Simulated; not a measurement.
A series in volume per atom on LaS

Results calculated with an electronic-structure code, not measured. Plane-wave density functional theory, PAW datasets, Gaussian smearing 0.05 eV: one cell with all forces under 0.002 eV/angstrom; stress (xx yy zz yz xz xy) and pressure positive in compression; spin moments; energy counted from the lowest of this functional's runs near zero pressure.

Cell of the first row (space group Fm-3m, No. 225):
```
cell vectors (Å)
   0.0000     2.8702     2.8702
   2.8702     0.0000     2.8702
   2.8702     2.8702     0.0000
atoms (fractions of the cell vectors)
La  0.50000  0.50000  0.50000
S   0.00000  0.00000  0.00000
```

Settings of every row: functional PBE; exact exchange fraction 0; fraction rule fixed; exchange screening 0 Å⁻¹; dispersion D3(BJ); spin treatment none; moment partition spheres; spin axis none; wave cutoff 420 eV; k mesh 8x8x8; SCF start atoms; lower state search light; symmetry use detected.

Atom first moment, atom hubbard u: 0 on all atoms.

Limits: no spin-orbit coupling, which matters for these elements.

```
row  volume per atom (Å³)  dispersion energy (meV per atom)  energy above zero pressure cell (meV per atom)  pressure (GPa)
  1                23.644                            -434.3                                           11.47            3.88
  2                24.136                              -425                                            2.75            1.83
  3                24.629                              -416                                               0               0
  4                24.756                            -413.7                                            0.18           -0.44
  5                24.923                            -410.8                                            0.93              -1
  6                25.122                                 ?                                               ?               ?
  7                25.614                            -399.2                                            9.94           -3.11
```

Question: what dispersion energy and energy above zero pressure cell should row 6 give?

Worked fit of dispersion energy. Take u = (V_r/V)^(2/3) − 1 with V_r = 24.693 Å³ an atom, which is twice the finite (Eulerian) strain; such expansions in the strain, on which the Birch-Murnaghan equation of state is built, carry the rest volume and the bulk modulus. The shown rows have u = 0.02936, 0.01533, 0.00173, -0.0017, -0.00616, -0.02412. Least squares give dispersion energy = −414.84 − 659.7 × u − 300 × u² + 6690 × u³ meV per atom; a parabola predicts inner rows, each left out in turn, worse (root mean square 0.042 against 0.022 meV per atom). All shown rows lie on it to the printed digit. The withheld row has u = -0.01142, so the fit gives −414.84 − 659.7 × (-0.01142) − 300 × (-0.01142)² + 6690 × (-0.01142)³ = -407.4 meV per atom.

The calculation gave -407.4 meV per atom. The fit meets it to the printed digit.

Worked fit of energy above zero pressure cell. Take u = (V_r/V)^(2/3) − 1 with V_r = 24.693 Å³ an atom, which is twice the finite (Eulerian) strain; such expansions in the strain, on which the Birch-Murnaghan equation of state is built, carry the rest volume and the bulk modulus. The shown rows have u = 0.02936, 0.01533, 0.00173, -0.0017, -0.00616, -0.02412. Least squares give energy above zero pressure cell = 0.043 − 53.16 × u + 14924 × u² + 4855 × u³ meV per atom; a parabola predicts inner rows, each left out in turn, worse (root mean square 0.028 against 0.013 meV per atom). The rows lie off it by 0.00, 0.00, 0.00, 0.00, -0.01, 0.00. Its lowest point lies at u = 0.0018, or V = 24.63 Å³ an atom, and the curvature there gives the bulk modulus at fixed shape and fractions, B = (4/9)(1 + u)² E″(u)/V = 86.8 GPa. The withheld row has u = -0.01142, so the fit gives 0.043 − 53.16 × (-0.01142) + 14924 × (-0.01142)² + 4855 × (-0.01142)³ = 2.59 meV per atom.

The calculation gave 2.58 meV per atom. The fit lies 0.01 meV per atom (0.087 % of the column's range) above it, one unit of the last digit.

The other values of row 6: pressure -1.64 GPa.

Timing: 7 timed runs behind this (inputs of 2 atoms) needed 0.4 to 0.42 s of wall time each (median 0.4 s), on 4 threads of Arm Neoverse V2. Launch command: `dft run input.yaml --threads 4 --pin off --max-ram 6144MiB --backend cpu --events-out ev --progress --plain --runs-dir out`. The hosts were shared, so the times are rough. The program was a development build.
